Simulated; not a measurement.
Relaxed free-standing sheet of CdS (a trial structure of the honeycomb type):

```xyz
2
Lattice="4.2309 0.0000 0.0000 -2.1154 3.6640 0.0000 0.0000 0.0000 28.0000" Properties=species:S:1:pos:R:3 pbc="T T F"
Cd    0.0000    2.4427   14.0028
S     2.1154    1.2213   13.9972
```

Level of theory: DFT PBE+D3(BJ), scalar-relativistic, plane waves, PAW. Settings: cutoff 420 eV, Γ-centred mesh 9×9×1 on the computed 2-atom cell, Gaussian smearing of 0.02 eV; no spin polarisation. The sheet is isolated along c (Coulomb cut-off).

| Item | Value |
| --- | --- |
| Band gap on the sampled k points | 1.66 eV |
| Least direct gap | 1.66 eV (the gap is direct) |
| Ionisation potential from the Kohn-Sham band edge | 5.74 eV (top face), 5.75 eV (bottom face) |
| Electron affinity from the Kohn-Sham band edge | 4.07 eV (top face), 4.09 eV (bottom face) |
| Bader charges (e) | Cd1 0.86, S2 -0.86 |

Path Γ–M–K–Γ, 16 steps a segment, one row in 2; levels in eV from the Fermi level, bands counted among those of the PAW valence electrons:

```
k (1/Å) point band 11  band 12  band 13  band 14  band 15  band 16
  0.000      Γ    -2.08    -0.83    -0.83     0.83     4.29     4.51
  0.107           -2.04    -1.12    -0.89     1.10     4.31     4.56
  0.214           -1.95    -1.71    -1.06     1.61     4.33     4.70
  0.322           -2.37    -1.81    -1.30     2.13     4.33     4.88
  0.429           -3.01    -1.63    -1.56     2.55     4.27     5.06
  0.536           -3.58    -1.81    -1.44     2.81     4.14     5.28
  0.643           -4.05    -2.01    -1.27     2.94     3.97     5.61
  0.750           -4.37    -2.14    -1.14     2.98     3.83     6.02
  0.857      M    -4.48    -2.19    -1.09     3.00     3.78     6.33
  0.919           -4.47    -2.23    -1.09     3.06     3.79     6.33
  0.981           -4.46    -2.36    -1.08     3.24     3.80     6.34
  1.043           -4.43    -2.55    -1.06     3.51     3.83     6.36
  1.105           -4.40    -2.76    -1.03     3.82     3.85     6.39
  1.167           -4.37    -2.97    -1.01     3.88     4.13     6.46
  1.229           -4.33    -3.15    -0.98     3.90     4.38     6.59
  1.291           -4.31    -3.27    -0.96     3.91     4.53     6.53
  1.352      K    -4.30    -3.31    -0.96     3.91     4.58     6.50
  1.476           -4.29    -3.17    -0.99     3.91     4.44     6.43
  1.600           -4.13    -2.84    -1.11     3.96     4.10     5.89
  1.724           -3.79    -2.42    -1.29     3.62     4.08     5.51
  1.847           -3.27    -1.96    -1.51     3.06     4.22     5.27
  1.971           -2.62    -1.73    -1.52     2.44     4.32     5.02
  2.095           -1.91    -1.90    -1.15     1.80     4.34     4.76
  2.219           -2.03    -1.20    -0.92     1.17     4.31     4.58
  2.342      Γ    -2.08    -0.83    -0.83     0.83     4.29     4.51
```

Cost: the PBE+D3(BJ) single point behind this (2 atoms in its input) took 44 s (wall time) on one thread (processor not recorded). The program was a development build.
